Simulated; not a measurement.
Structure optimisation: lithium, dhcp

All numbers below come from an electronic-structure code, DFT, PBE, plane waves (420 eV) with PAW, scalar-relativistic.

k-point mesh 12×12×3, Fermi-Dirac smearing 0.1 eV, no spin polarisation. Cell and atoms relax.

Starting structure:

```yaml
crystal:
  lattice:
    - [3.1264265076, 0.0, 0.0]
    - [-1.5632132538, 2.7075647787, 0.0]
    - [0.0, 0.0, 10.2109089739]
  atoms:
    - { symbol: Li, position: [0.0, 0.0, 0.0] }
    - { symbol: Li, position: [0.0, 0.0, 0.5] }
    - { symbol: Li, position: [0.3333333333, 0.6666666667, 0.25] }
    - { symbol: Li, position: [0.6666666667, 0.3333333333, 0.75] }
hamiltonian:
  xc: pbe
  pseudopotentials:
    kind: paw
    paw:
      Li: "pseudopotentials/Li.paw"
basis:
  ecutwfc: 420
  fft_grid_basis: typed
kpoints:
  mp_grid: { grid: [12, 12, 3], shift: [0, 0, 0] }
magnetization:
  spin_polarized: false
scf:
  occupations: { method: fermi_dirac, width: 0.1 }
relax:
  max_steps: 60
  f_tol: 0.01
  cell: {}
```

Problem. The pressure at the start is -0.8 GPa. By how much does the volume change?

Solution. From 21.61 to 20.20 Å³ per atom, -6.5 %. The final cell has a = 3.059 Å, c = 9.969 Å (c/a = 3.258).

Problem. How much energy does the relaxation gain?

Solution. 3.6 meV per atom.

Path of the relaxation (the plane waves are chosen anew near the end, which can shift the energy a little):

```
step  E − E(final) (meV/atom)  V (Å³/atom)  P (GPa)  max force (eV/Å)
   0                     3.58       21.609    -0.81             0.000
   1                     0.69       20.832    -0.37             0.000
   2                    -0.01       20.200     0.03             0.000
   3                     0.00       20.200     0.03             0.000
```

The PBE relaxation behind this (4 atoms in its input) took 10 s (wall time) on one thread (processor not recorded). The program was a development build.
